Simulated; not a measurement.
**Cu started in the widest void in wurtzite AlN, 97 atoms, charge −1**

All numbers come from an electronic-structure code (PAW, plane waves, no spin–orbit coupling) at the single k point (¼, ¼, ¼) without its symmetry partners. The atoms were relaxed with PBEsol in a fixed cell; other functionals are single points on those atoms unless said otherwise. The valence top and gap of the host come from its small cell on a dense mesh, with the band extrema sought between the mesh points, lined up by the mean potential, PBEsol gap 4.09 eV, HSE06 gap 5.54 eV. The charge correction uses an assumed dielectric constant of 8.5.

Cell: a = 9.341 Å, b = 10.787 Å, c = 9.967 Å, α = 90.00°, β = 90.00°, γ = 90.00°.

Nearest atoms after relaxation, from the placed atom (for vacancies from the middle of the vacant sites): N at 1.99 Å, N at 1.99 Å, N at 2.00 Å, Al at 2.25 Å, Al at 2.25 Å, Al at 2.25 Å, Al at 2.26 Å, Al at 2.26 Å.

Chemical potentials μ are those of reference phases of the elements at zero temperature by the same functional (the usual solids, diamond for C, grey Sn, and the molecules H2, N2, O2, F2, Cl2, Br2 and S8).

```
functional  E(defect) − E(host) − Σ nμ + q·E_VBM (eV)  monopole (eV)  alignment (eV)  formation energy at E_F = VBM (eV)  moment (μB)              wall time, shared host
    PBEsol                                      10.88           0.24           -0.20                               10.92  0 (no spin)  6.5 s on NVIDIA GB200 (relaxation)
```

**Question.** Estimate the formation energy and moment that HSE06 gives on these atoms.

**Answer.** 12.43 eV at E_F = VBM (12.38 eV before the monopole term 0.24 eV and the alignment -0.19 eV), moment 0 (no spin).

HSE06 one-electron levels near the gap (the ten most localised at most), from the host's valence top, not corrected for the charge's images:

```tsv
level (eV)	spin	filling	atoms sharing it	element of the atom with most weight
-0.23	both	2.00	28.1	N
-0.06	both	2.00	12.1	Cu
-0.03	both	2.00	11.6	Cu
0.09	both	2.00	19.7	Cu
0.24	both	2.00	5.9	Cu
0.27	both	2.00	6.3	Cu
4.16	both	2.00	10.2	Cu
```

All elements are taken at their own reference at once; growth conditions shift these energies, within the limits that competing phases set.

The runs had no spin; a d shell or close levels can favour a state with a moment.

One k point and a cell of this size can leave errors of several tenths of an eV in such numbers.
